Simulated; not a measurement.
All numbers below come from DFT PBE, scalar-relativistic, plane waves, PAW. All cells share a 420 eV cutoff and Γ-centred k meshes spaced at most about 0.3 Å⁻¹ (about 0.25 or finer for metals, 2π included). No spin polarisation.

Each guess is relaxed in cell and atoms at zero pressure, on a coarse mesh first where it starts far from rest and then on a converged one. The steps can't lower the symmetry of the start, but it can rise. Energies are static (0 K, no zero-point motion).

Two unrelaxed guesses for NbPdSe3:

A.

```
CELL_PARAMETERS angstrom
4.90711 0.00000 0.00000
0.00000 4.90711 0.00000
0.00000 0.00000 4.90553
ATOMIC_POSITIONS crystal
Nb 0.00000 0.00000 0.51426
Pd 0.50000 0.50000 0.00638
Se 0.00000 0.50000 0.51351
Se 0.00000 0.00000 0.01404
Se 0.50000 0.00000 0.51351
```

B.

```
CELL_PARAMETERS angstrom
5.02666 0.00000 0.00000
-2.51333 4.35322 0.00000
0.00000 0.00000 6.52332
ATOMIC_POSITIONS crystal
Nb 0.00000 0.00000 0.50000
Pd 0.00000 0.00000 0.00000
Se 0.50000 0.00000 0.50000
Se 0.00000 0.50000 0.50000
Se 0.50000 0.50000 0.50000
```

Question: Where do they end, and which end is lower?

Answer: A ends lower, by 0.81 eV/atom. A: P4mm at 23.6 Å³/atom → P4mm at 31.0 Å³/atom; B: P6/mmm at 28.5 Å³/atom → P6/mmm at 26.7 Å³/atom. Counting Se atoms around Nb and Pd (those within 1.25 times the shortest such distance or 1.15 times the sum of covalent radii, 1.27 where that leaves under three; a plus sign parts nearer from farther groups; the shortest distance is added where it exceeds 1.18 times the sum of covalent radii), the end of A has Nb 1+4, Pd 4 and the end of B has Nb 6, Pd 12 from 3.7 Å. End of A. Conventional cell: a = 4.765 Å, c = 6.835 Å. Around Nb lie 1 Se at 2.28 Å and 4 Se at 2.62 Å; Pd has 4 Se at 2.55 Å; around Se on a site of symmetry 2mm lie 2 Pd at 2.55 Å and 2 Nb at 2.62 Å; 1 more site not described. End of B. Conventional cell: a = 5.512 Å, c = 5.075 Å. Around Nb lie 2 Pd at 2.54 Å and 6 Se at 2.76 Å; Pd is surrounded by 2 Nb at 2.54 Å; Se is surrounded by 4 Se at 2.76 Å and 2 Nb at 2.76 Å.

Ends held by symmetry can be saddle points. Weakly bound directions are ill-defined at this level, which has no dispersion term (P4mm), and this can change margins and order among such cells. In P4mm, P6/mmm an odd number of electrons in the primitive cell allows no gap without spin; a larger cell or a magnetic state could open one. A magnetic state wasn't ruled out in cells without spin, among them P4mm, P6/mmm.
